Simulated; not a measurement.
YLuN2 as one 4-atom ordering (P4/mmm) on the rocksalt lattice, relaxed with r2SCAN. Space group P4/mmm (No. 123), tetragonal; a = 3.409 Å, c = 4.819 Å in the conventional setting, 14.00 Å³ an atom. Around Y lie 6 N at 2.41 Å; around N lie 2 Y at 2.41 Å and 4 Lu at 2.41 Å; around Lu lie 6 N at 2.41 Å; around N lie 2 Lu at 2.41 Å and 4 Y at 2.41 Å.

The axes x, y and z are those of this cell:
```xyz
4
Lattice="3.4090 0.0000 0.0000 0.0000 3.4090 0.0000 0.0000 0.0000 4.8188" Properties=species:S:1:pos:R:3 pbc="T T T"
Y     0.0000    0.0000    0.0000
N     0.0000    0.0000    2.4094
Lu    1.7045    1.7045    2.4094
N     1.7045    1.7045    0.0000
```

Unstrained: r2SCAN gives a direct gap of 0.433 eV at Γ. With HSE06 the valence top lies at Γ and the conduction bottom at M, 1.007 eV higher; the smallest vertical gap, at Γ, is 1.010 eV. Least and direct gap differ so little that the kind isn't settled. A second conduction valley, at Γ, lies only 3 meV higher, so their order isn't settled. Meshes: r2SCAN 8×8×6, HSE06 6×6×4. Strains are changes of length per length. After each strain the atoms were relaxed again with r2SCAN within the symmetry that the strain leaves, so tilts or polar shifts that break it weren't tested; points keep the names that they have in the unstrained zone. Note: simulated data, non-magnetic, for a generated structure that need not be the stable one.

**Question.** Estimate what uniaxial +2.31 % along x, other directions held does to the gap.

**Answer.** r2SCAN: the gap goes from 0.433 to 0.431 eV (-0.002 eV). HSE06: the gap goes from 1.007 to 0.998 eV (-0.009 eV); the edges move from Γ → M to Γ; least and direct gap lie within 0.04 eV, so its kind isn't settled. The r2SCAN energy rises by 8.4 meV an atom.

**Question.** Estimate what isotropic +5.64 % on every length does to the gap.

**Answer.** r2SCAN: the gap goes from 0.433 to 0.777 eV (+0.344 eV). HSE06: the gap goes from 1.007 to 1.322 eV (+0.315 eV); the edges move from Γ → M to Γ; least and direct gap lie within 0.04 eV, so its kind isn't settled. The r2SCAN energy rises by 188.0 meV an atom.

The runs are scalar-relativistic, without spin-orbit coupling.

The meshes of the hybrids are coarse, so their gaps aren't converged to the digits shown.

Time and hardware: 9 timed runs behind this (inputs of 4 atoms) needed 9.6 s to 3.4 min of wall time each (median 29 s), on 2 to 4 threads of Arm Neoverse N1. Among them: r2SCAN single point (3 runs), 12 to 18 s each on 2 to 4 threads; r2SCAN relaxation, 36 s on 2 threads; HSE06 single point (3 runs), 2.2 to 3.4 min each on 2 to 4 threads. Launch command of the longest: `dft run input.yaml --threads 2 --pin off --max-ram 2211MiB --backend cpu --events-out ev --progress --plain --runs-dir out`. This isn't a like-for-like benchmark. The hosts were shared with other jobs. The program was a development build.
